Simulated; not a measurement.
# HgS (rocksalt): other levels of theory at one geometry

The task here is to estimate one member of a computed series from the others.

Computed with an electronic-structure code (DFT at several levels, plane waves, PAW, unless a step's input says otherwise).

2 further runs of the same task are left out: 2 set aside as unsound or not needed. Runs told in other sessions of the task aren't counted.

## The system as given

It takes space group Fm-3m (No. 225, cubic). Conventional cell: a = 5.568 Å, b = 5.568 Å, c = 5.568 Å, α = 90.00°, β = 90.00°, γ = 90.00°. Hg (site symmetry m-3m) is surrounded by 6 S at 2.78 Å. S (site symmetry m-3m) is surrounded by 6 Hg at 2.78 Å.

Structure file:

```
CELL_PARAMETERS angstrom
0.00000 2.78420 2.78420
2.78420 0.00000 2.78420
2.78420 2.78420 0.00000
ATOMIC_POSITIONS crystal
Hg 0.50000 0.50000 0.50000
S 0.00000 0.00000 0.00000
```

This cell comes from an earlier session at PBE: 21.582 Å³/atom at 0.00 GPa, on a 10×10×10 mesh, metallic.

Levels to run: PBE+SOC; r²SCAN; PBEsol; LDA; HSE06. Hardware: 2 threads of Arm Neoverse V2, shared host.

Set-up of the first run:

The input, input.yaml:

```yaml
crystal:
  lattice:
    - [0.0, 2.7841954942, 2.7841954942]
    - [2.7841954942, 0.0, 2.7841954942]
    - [2.7841954942, 2.7841954942, 0.0]
  atoms:
    - { symbol: Hg, position: [0.5, 0.5, 0.5] }
    - { symbol: S, position: [0.0, 0.0, 0.0] }
basis:
  ecutwfc: 420
  ecutrho_ratio: 4
kpoints:
  mp_grid: { grid: [10, 10, 10] }
hamiltonian:
  xc: pbe
scf:
  occupations: { method: gaussian, width: 0.05 }
output:
  forces: true
  stress: true
  eigenvalues: true
  populations: true
  dos: { projected: true, de: 0.02 }
  write_density: true
  write_potential: true
  elf: true
  volumetric_format: npy
magnetization:
  noncollinear: true
  spin_orbit: true
```

On the command line:

```
dft run input.yaml --threads 2 --pin off --max-ram 2662MiB --backend cpu --events-out ev --progress --plain --runs-dir out
```

Among the steps run: PBE+SOC; r²SCAN; PBEsol; LDA; HSE06.

One table of the session follows, with a row left open; its other results are not shown here.

| level | pressure (GPa) |
| --- | --- |
| PBE | 0.0 |
| LDA | -6.7 |
| PBEsol | ? |
| PBE+SOC | -0.6 |
| r²SCAN | -1.9 |
| HSE06 | -2.1 |

**Question.** Estimate the row for PBEsol.

As computed: pressure (GPa): -4.3. In the column «pressure (GPa)» it lies between LDA (-6.7) and HSE06 (-2.1).

The pressure runs from -6.7 GPa (LDA) to 0.0 GPa (PBE); a negative pressure means that level wants a smaller cell, a positive one a larger cell. Total energies of different levels have different zeros and can't be compared.

To keep in mind: Warnings in the runs' records: filled band counts differ across k points, stress exchange threshold loose, stress scf threshold loose.

Wall times with 2 atoms in the input: LDA single point, 1.1 s; PBEsol single point, 1.2 s; r2SCAN single point, 2.7 s; PBE single point with spin-orbit coupling, 7.6 s; PBE single point, 7.7 s; HSE06 single point, 16 s. They ran on 2 threads of Arm Neoverse V2. Each time covers all that its run computed. The machines were shared, and the program was a development build.
